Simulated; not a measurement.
A crystal relaxed with r2SCAN has space group R3m:H (No. 160) and a = 4.491 Å, c = 21.990 Å.

```tsv
atom	site	x	y	z
Xx	3a	0.0000	0.0000	0.0009
Te	3a	0.3333	0.6667	0.1656
Cd	3a	0.3333	0.6667	0.0365
Cd	3a	0.6667	0.3333	0.2136
```

The r2SCAN gap is direct at Γ: 0.64 eV. HSE06 gives a direct gap of 1.04 eV at Γ. With PBE the gap is 0.20 eV and direct, at Γ. Meshes: r2SCAN 6×6×6, HSE06 4×4×4, PBE 6×6×6.

**Question.** Which element is Xx?
A. S
B. Se
C. O

**Answer.** B. Xx is Se: an ordered 4-atom cell of Cd2TeSe on the zincblende lattice (R3m). Se is surrounded by 4 Cd at 2.65–2.71 Å; Te is surrounded by 4 Cd at 2.80–2.84 Å; Cd is surrounded by 3 Se at 2.71 Å and 1 Te at 2.84 Å; Cd is surrounded by 1 Se at 2.65 Å and 3 Te at 2.80 Å.

Simulation only: spin-unpolarised, and no claim that this is the phase found in nature.

No spin-orbit coupling is included; it can move band edges with weight on the heavy atoms by tenths of an eV.

Time and hardware: 6 timed runs behind this (inputs of 4 atoms) took 20 s to 4.6 min of wall time each (median 60 s), on 2 threads of Arm Neoverse V1. Among them: PBE band structure, 20 s; HSE06 single point, 3.9 min. This isn't a like-for-like benchmark. The hosts were shared, and the program was a development build.
